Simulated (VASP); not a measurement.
# BaO in VASP: work function with PBE

Aim: the work function of BaO with PBE.

All numbers are computed with VASP 6.6.1; they aren't measurements. Logs are shortened: lines on timing, memory, paths and dates and some standing lists are left out, and cuts for length are marked.

### Step 1. The slab as given

The cell holds a slab with vacuum, 10 atoms: a = 3.903 Å, b = 5.520 Å, c = 21.806 Å, α = 90.00°, β = 90.00°, γ = 90.00°.

The cell was built by a generator and needn't be a form met in nature.

### Step 2. Work function, PBE

Input file INCAR:

```
SYSTEM = BaO
ALGO = Fast ; DIPOL = 0.5 0.5 0.500
EDIFF = 1E-6 ; ENCUT = 520
GGA = PE ; IDIPOL = 3
ISIF = 2 ; ISMEAR = 0
KPAR = 4 ; LASPH = .TRUE.
LCHARG = .TRUE. ; LDIPOL = .TRUE.
LREAL = .FALSE. ; LVACPOTAV = .TRUE.
LVHAR = .TRUE. ; LWAVE = .FALSE.
NELM = 60 ; PREC = Accurate
SIGMA = 0.03
```

Input file KPOINTS:

```
k-points
0
G
  7 5 1
  0 0 0
```

Input file POSCAR:

```
BaO                                     
1.0
    3.9032294000      0.0000000000      0.0000000000
    0.0000000000      5.5200000000      0.0000000000
    0.0000000000      0.0000000000     21.8065000000
  Ba              O             
     5     5
Direct
     0.0000000000000000    0.0000000000000000    0.3189049336354901
     0.5000000000000000    0.5000000000000000    0.4050253012561444
     0.0000000000000000    0.0000000000000000    0.4999977100000024
     0.5000000000000000    0.5000000000000000    0.5949701187438531
     0.0000000000000000    0.0000000000000000    0.6810950663645098
     1.0000000000000000    0.5000000000000000    0.3275500457719084
     0.5000000000000000    0.0000000000000000    0.3998173864933189
     0.0000000000000000    0.5000000000000000    0.4999977100000024
     0.5000000000000000    0.0000000000000000    0.6001780335066784
     0.0000000000000000    0.5000000000000000    0.6724499542280916
```

Potentials or basis: VASP PAW PBE potentials, release 64 (Ba_sv, O).

Started as:

```sh
$ cat potpaw_PBE.64/Ba_sv/POTCAR potpaw_PBE.64/O/POTCAR > POTCAR
$ mpirun -np 4 vasp_std > vasp.out
```

OUTCAR:

```text
SYSTEM = BaO
   EDIFF = 1E-6
   ENCUT = 520
   GGA = PE
   ISIF = 2
   ISMEAR = 0
   LASPH = .TRUE.
   LREAL = .FALSE.
   NELM = 60
   PREC = Accurate

 ion  position               nearest neighbor table
   1  0.000  0.000  0.319-   7 2.63   7 2.63   6 2.77   6 2.77   2 3.87   2 3.87   2 3.87   2 3.87
                             3 3.95
   2  0.500  0.500  0.405-   6 2.58   6 2.58   7 2.76   7 2.76   8 2.85   8 2.85   1 3.87   1 3.87
                             1 3.87   1 3.87   3 3.96   3 3.96   3 3.96   3 3.96   4 4.14
   3  0.000  0.000  0.500-   8 2.76   8 2.76   9 2.93   9 2.93   7 2.93   7 2.93   1 3.95   5 3.95
                             4 3.96   4 3.96   4 3.96   4 3.96   2 3.96   2 3.96   2 3.96   2 3.96
   4  0.500  0.500  0.595-  10 2.58  10 2.58   9 2.76   9 2.76   8 2.85   8 2.85   5 3.87   5 3.87
                             5 3.87   5 3.87   3 3.96   3 3.96   3 3.96   3 3.96   2 4.14
   5  0.000  0.000  0.681-   9 2.63   9 2.63  10 2.77  10 2.77   4 3.87   4 3.87   4 3.87   4 3.87
                             3 3.95
   6  0.000  0.500  0.328-   2 2.58   2 2.58   1 2.77   1 2.77
   7  0.500  0.000  0.400-   1 2.63   1 2.63   2 2.76   2 2.76   3 2.93   3 2.93
   8  0.000  0.500  0.500-   3 2.76   3 2.76   4 2.85   4 2.85   2 2.85   2 2.85
   9  0.500  0.000  0.600-   5 2.63   5 2.63   4 2.76   4 2.76   3 2.93   3 2.93
  10  0.000  0.500  0.672-   4 2.58   4 2.58   5 2.77   5 2.77

  LATTYP: Found a simple orthorhombic cell.
 ALAT       =     3.9032294000
 B/A-ratio  =     1.4142135740
 C/A-ratio  =     5.5867841127

  Lattice vectors:

 A1 = (   3.9032294000,   0.0000000000,   0.0000000000)
 A2 = (   0.0000000000,   5.5200000000,   0.0000000000)
 A3 = (   0.0000000000,   0.0000000000,  21.8065000000)

Analysis of symmetry for initial positions (statically):
=====================================================================
 Subroutine PRICEL returns:
 Original cell was already a primitive cell.

 Routine SETGRP: Setting up the symmetry group for a
 simple orthorhombic supercell.

 Subroutine GETGRP returns: Found  8 space group operations
 (whereof  8 operations were pure point group operations)
 out of a pool of  8 trial point group operations.

The static configuration has the point symmetry D_2h.

Analysis of symmetry for dynamics (positions and initial velocities):
=====================================================================
 Subroutine PRICEL returns:
 Original cell was already a primitive cell.

 Routine SETGRP: Setting up the symmetry group for a
 simple orthorhombic supercell.

 Subroutine GETGRP returns: Found  8 space group operations
 (whereof  8 operations were pure point group operations)
 out of a pool of  8 trial point group operations.

The dynamic configuration has the point symmetry D_2h.

 Subroutine INISYM returns: Found  8 space group operations
 (whereof  8 operations are pure point group operations),
 and found     1 'primitive' translations

----------------------------------------------------------------------------------------

                                     Primitive cell

  volume of cell :     469.8391

  direct lattice vectors                    reciprocal lattice vectors
     3.903229400  0.000000000  0.000000000     0.256198111  0.000000000  0.000000000
     0.000000000  5.520000000  0.000000000     0.000000000  0.181159420  0.000000000
     0.000000000  0.000000000 21.806500000     0.000000000  0.000000000  0.045857886

  length of vectors
     3.903229400  5.520000000 21.806500000     0.256198111  0.181159420  0.045857886

  position of ions in fractional coordinates (direct lattice)
     0.000000000  0.000000000  0.318904934
     0.500000000  0.500000000  0.405025301
     0.000000000  0.000000000  0.499997710
     0.500000000  0.500000000  0.594970119
     0.000000000  0.000000000  0.681095066
     0.000000000  0.500000000  0.327550046
     0.500000000  0.000000000  0.399817386
     0.000000000  0.500000000  0.499997710
     0.500000000  0.000000000  0.600178034
     0.000000000  0.500000000  0.672449954

  ion indices of the primitive-cell ions
   primitive index   ion index
                 1           1
                 2           2
                 3           3
                 4           4
                 5           5
                 6           6
                 7           7
                 8           8
                 9           9
                10          10

----------------------------------------------------------------------------------------

 KPOINTS: k-points

Automatic generation of k-mesh.
 Grid dimensions read from file:
 generate k-points for:    7    5    1

 Generating k-lattice:

  Cartesian coordinates                     Fractional coordinates (reciprocal lattice)
     0.036599730  0.000000000  0.000000000     0.142857143  0.000000000  0.000000000
     0.000000000  0.036231884  0.000000000     0.000000000  0.200000000  0.000000000
     0.000000000  0.000000000  0.045857886     0.000000000  0.000000000  1.000000000

  Length of vectors
     0.036599730  0.036231884  0.045857886

  Shift w.r.t. Gamma in fractional coordinates (k-lattice)
     0.000000000  0.000000000  0.000000000

 Subroutine IBZKPT returns following result:
 ===========================================

 Found     12 irreducible k-points:

 Following reciprocal coordinates:
            Coordinates               Weight
  0.000000  0.000000  0.000000      1.000000
  0.142857  0.000000  0.000000      2.000000
  0.285714  0.000000  0.000000      2.000000
  0.428571  0.000000  0.000000      2.000000
  0.000000  0.200000  0.000000      2.000000
  0.142857  0.200000  0.000000      4.000000
  0.285714  0.200000  0.000000      4.000000
  0.428571  0.200000  0.000000      4.000000
  0.000000  0.400000  0.000000      2.000000
  0.142857  0.400000  0.000000      4.000000
  0.285714  0.400000  0.000000      4.000000
  0.428571  0.400000  0.000000      4.000000
   k-points           NKPTS =     12   k-points in BZ     NKDIM =     12   number of bands    NBANDS=     48
   number of dos      NEDOS =    301   number of ions     NIONS =     10
   total plane-waves  NPLWV = 204120
   dimension x,y,z NGX =    30 NGY =   42 NGZ =  162
   dimension x,y,z NGXF=    60 NGYF=   84 NGZF=  324
   ions per type =               5   5
   NGX,Y,Z   is equivalent  to a cutoff of  12.78, 12.65, 12.35 a.u.
   NGXF,Y,Z  is equivalent  to a cutoff of  25.56, 25.30, 24.70 a.u.
 SYSTEM =  BaO
   PREC   = accura    normal or accurate (medium, high low for compatibility)
   ISTART =      0    job   : 0-new  1-cont  2-samecut
   ICHARG =      2    charge: 1-file 2-atom 10-const
   ISPIN  =      1    spin polarized calculation?
   LNONCOLLINEAR =      F non collinear calculations
   LSORBIT =      F    spin-orbit coupling
   LASPH  =      T    aspherical Exc in radial PAW
   ENCUT  =  520.0 eV  38.22 Ry    6.18 a.u.   7.26 10.26 40.55*2*pi/ulx,y,z
   NELM   =     60;   NELMIN=  2; NELMDL= -5     # of ELM steps
   EDIFF  = 0.1E-05   stopping-criterion for ELM
   LREAL  =      F    real-space projection
   EDIFFG = 0.1E-04   stopping-criterion for IOM
   NSW    =      0    number of steps for IOM
   IBRION =     -1    ionic relax: 0-MD 1-quasi-New 2-CG
   NFREE  =      0    steps in history (QN), initial steepest desc. (CG)
   ISIF   =      2    stress and relaxation
   ISYM   =      2    0-nonsym 1-usesym 2-fastsym
   POTIM  = 0.5000    time-step for ionic-motion
   TEBEG  =    0.0;   TEEND  =   0.0 temperature during run
   PSTRESS=    0.0 pullay stress
   NELECT =      80.0000    total number of electrons
   NUPDOWN=      -1.0000    fix difference up-down
   EMIN   =  10.00;   EMAX   =-10.00  energy-range for DOS
   EFERMI =   0.00;   METHOD = LEGACY
   ISMEAR =     0;   SIGMA  =   0.03  broadening in eV -4-tet -1-fermi 0-gaus
   EFERMI_NEDOS =   21; number of points for ismear=-14 and -15
   IALGO  =     68    algorithm
   IMIX   =      4    mixing-type and parameters
     AMIX     =   0.40;   BMIX     =  1.00
     AMIX_MAG =   1.60;   BMIX_MAG =  1.00
  volume/ion in A,a.u.               =      46.98       317.06
  Fermi-wavevector in a.u.,A,eV,Ry     =   0.907378  1.714697 11.202161  0.823336
  Thomas-Fermi vector in A             =   2.031179
   LORBIT       =      0    0 simple, 1 ext, 2 COOP (PROOUT), +10 PAW based schemes
   GGA     = PE    functional components
   LHFCALC =     F    Hartree Fock is set to
   AEXX    =    0.0000 exact exchange contribution
   IVDW    =     0    specifies the selected vdW correction
   LEPSILON=     F    determine dielectric tensor
   LRPA    =     F    only Hartree local field effects (RPA)
 non-spin polarized calculation
 RMM-DIIS sequential band-by-band and
 Gauss-broadening in eV      SIGMA  =   0.03
  energy-cutoff  :      520.00
  volume of cell :      469.84
 maximum number of plane-waves:     12671
 NGX is ok and might be reduce to    30
   NGX = 15   NGY = 21   NGZ = 81

 number of electron      80.0000004 magnetization

 dipolmoment           0.000000      0.000000      0.002559 electrons x Angstroem

 Free energy of the ion-electron system (eV)
  ---------------------------------------------------
  ext. energy  EPLUGINS =         0.00000000
  ---------------------------------------------------
  free energy    TOTEN  =       -56.83334979 eV

  energy without entropy =      -56.83334979  energy(sigma->0) =      -56.83334979

 E-fermi :  -0.2260     XC(G=0):  -5.0386

 val. band max:       -0.4067726715   @ k =   0.4286   0.0000   0.0000
 cond. band min:       0.9775433356   @ k =   0.0000   0.0000   0.0000
 fundamental gap:      1.3843160071
 Fermi energy:        -0.2259747459

 k-point     1 :       0.0000    0.0000    0.0000
  band No.  band energies     occupation
      1     -27.5711      2.00000
      2     -27.5499      2.00000
      3     -27.3965      2.00000
      4     -25.9203      2.00000
      5     -25.8968      2.00000
      6     -16.8620      2.00000
[... 40 lines left out ...]
     47       4.2903      0.00000
     48       4.3586      0.00000

 k-point     2 :       0.1429    0.0000    0.0000
  band No.  band energies     occupation
      1     -27.5542      2.00000
      2     -27.5332      2.00000
      3     -27.3820      2.00000
      4     -25.9045      2.00000
      5     -25.8808      2.00000
      6     -16.8546      2.00000
[... 40 lines left out ...]
     47       3.3928      0.00000
     48       3.4181      0.00000

 k-point     3 :       0.2857    0.0000    0.0000
  band No.  band energies     occupation
      1     -27.5159      2.00000
      2     -27.4951      2.00000
      3     -27.3490      2.00000
      4     -25.8686      2.00000
      5     -25.8444      2.00000
      6     -16.8525      2.00000
[... 40 lines left out ...]
     47       4.0358      0.00000
     48       4.1057      0.00000

 k-point     4 :       0.4286    0.0000    0.0000
  band No.  band energies     occupation
      1     -27.4848      2.00000
      2     -27.4641      2.00000
      3     -27.3220      2.00000
      4     -25.8395      2.00000
      5     -25.8147      2.00000
      6     -16.9142      2.00000
[... 346 lines left out ...]
     47       3.8551      0.00000
     48       4.9098      0.00000

 k-point    11 :       0.2857    0.4000    0.0000
  band No.  band energies     occupation
      1     -27.5108      2.00000
      2     -27.4901      2.00000
      3     -27.3438      2.00000
      4     -25.8672      2.00000
      5     -25.8403      2.00000
      6     -16.9977      2.00000
[... 40 lines left out ...]
     47       4.0866      0.00000
     48       4.9086      0.00000

 k-point    12 :       0.4286    0.4000    0.0000
  band No.  band energies     occupation
      1     -27.4812      2.00000
      2     -27.4606      2.00000
      3     -27.3180      2.00000
      4     -25.8331      2.00000
      5     -25.8081      2.00000
      6     -17.0600      2.00000
[... 40 lines left out ...]
     47       4.7582      0.00000
     48       5.1236      0.00000

------------------------ aborting loop because EDIFF is reached ----------------------------------------

  FORCE on cell =-STRESS in cart. coord.  units (eV):
  Direction    XX          YY          ZZ          XY          YZ          ZX
  --------------------------------------------------------------------------------------
  -------------------------------------------------------------------------------------
  Total        5.4255893     -4.6770593     -0.1393823      0.0000000      0.0000000      0.0000000
  in kB       18.5015614    -15.9490323     -0.4753013      0.0000000      0.0000000      0.0000000
  external PRESSURE =       0.6924093 kB  Pullay stress =       0.0000000 kB

 VOLUME and BASIS-vectors are now :
 -----------------------------------------------------------------------------
  energy-cutoff  :      520.00
  volume of cell :      469.84
      direct lattice vectors                 reciprocal lattice vectors
     3.903229400  0.000000000  0.000000000     0.256198111  0.000000000  0.000000000
     0.000000000  5.520000000  0.000000000     0.000000000  0.181159420  0.000000000
     0.000000000  0.000000000 21.806500000     0.000000000  0.000000000  0.045857886

 POSITION                                       TOTAL-FORCE (eV/Angst)
 -----------------------------------------------------------------------------------
      0.00000      0.00000      6.95420        -0.000000     -0.000000      0.005038
      1.95161      2.76000      8.83218        -0.000000     -0.000000     -0.007633
      0.00000      0.00000     10.90320        -0.000000     -0.000000     -0.000000
      1.95161      2.76000     12.97422        -0.000000      0.000000      0.007633
      0.00000      0.00000     14.85230        -0.000000     -0.000000     -0.005038
      0.00000      2.76000      7.14272         0.000000     -0.000000      0.003019
      1.95161      0.00000      8.71862        -0.000000      0.000000     -0.000091
      0.00000      2.76000     10.90320        -0.000000     -0.000000     -0.000000
      1.95161      0.00000     13.08778        -0.000000     -0.000000      0.000091
      0.00000      2.76000     14.66378        -0.000000     -0.000000     -0.003019
 -----------------------------------------------------------------------------------
    total drift:                                0.000000      0.000000      0.429109

  FREE ENERGIE OF THE ION-ELECTRON SYSTEM (eV)
  ---------------------------------------------------
  free  energy   TOTEN  =       -56.8333497861 eV

  energy  without entropy=      -56.8333497861  energy(sigma->0) =      -56.83334979

 vacuum level on the upper side and lower side of the slab         2.237         2.216
```

Wall time 3.1 min (4 MPI ranks of Intel Xeon 6975P-C (Granite Rapids), shared host); peak memory 0.6 GiB.

Results:

```
Free energy                            : -56.8333 eV
Largest force                          : 0.008 eV/Å
Band gap on the k mesh                 : 1.38 eV, indirect (least direct gap 1.40 eV)
Ionisation potential of the upper face : 2.64 eV
```

Forces in eV/Å, atoms in the order of the input:
```
Ba   0.000  0.000  0.005
Ba   0.000  0.000 -0.008
Ba   0.000  0.000  0.000
Ba   0.000  0.000  0.008
Ba   0.000  0.000 -0.005
O    0.000  0.000  0.003
O    0.000  0.000  0.000
O    0.000  0.000  0.000
O    0.000  0.000  0.000
O    0.000  0.000 -0.003
```

Levels at points of the mesh, in eV from the valence-band top:
| k point | band 38 | band 39 | band 40 | band 41 | band 42 | band 43 |
| --- | --- | --- | --- | --- | --- | --- |
| (0.00, 0.00, 0.00) | -0.22 | -0.18 | -0.01 | 1.38 | 1.56 | 1.70 |

Caveat: spin-orbit coupling is left out, which moves the levels of the heavy elements.
